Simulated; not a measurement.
Is this CuAu structure a true minimum?

It comes from a database structure that was distorted and then relaxed.

These are results of DFT PBE, scalar-relativistic, plane waves, PAW, not measurements. Cutoff 420 eV; k points 18×18×18 on the computed 2-atom cell (Γ-centred); Gaussian smearing, width 0.10 eV; no spin polarisation.

The cell below (2 atoms, space group P4/mmm (No. 123)) is relaxed within its symmetry.

```cif
data_structure
_symmetry_space_group_name_H-M 'P 1'
_symmetry_Int_Tables_number 1
_cell_length_a 2.8676
_cell_length_b 2.8676
_cell_length_c 3.6491
_cell_angle_alpha 90.000
_cell_angle_beta 90.000
_cell_angle_gamma 90.000
_cell_volume 30.01
loop_
_atom_site_label
_atom_site_type_symbol
_atom_site_fract_x
_atom_site_fract_y
_atom_site_fract_z
_atom_site_occupancy
Cu1 Cu 0.50000 0.50000 0.50000 1
Au1 Au 0.00000 0.00000 0.00000 1
```

For the test a repeat of it with 4 atoms (edges 2.87, 3.65, 5.74 Å) was strained at random (σ = 1.5 % a component), the atoms were moved at random (σ = 0.10 Å), and all was relaxed again on a coarse 8×6×4 mesh (in the run’s order of axes) with 0.20 eV smearing, with no symmetry imposed.

Spin–orbit coupling, which can matter for Au, is left out.

Task: Does it come back?

Result: It returns, within 2 meV/atom of the unmoved cell on that mesh and with the same symmetry when read at 0.1 Å. No instability shows in this cell; modes of other wave vectors, which need another repeat, aren't tested.

Wall times, where recorded: PBE single point (4 atoms), 14 s; PBE cell relaxation (2 runs, 2 to 4 atoms), 4.6 to 11 min each. They ran on one thread of Intel Xeon at 2.5 GHz (Skylake/Cascade Lake). Launch command: `dft run input.yaml --threads 1 --pin off --max-ram 2560MiB --backend cpu --events-out ev --progress --plain --runs-dir out`. The times give a sense of scale, and aren't a controlled comparison. The hosts were shared, so the times are rough. The program was a development build.
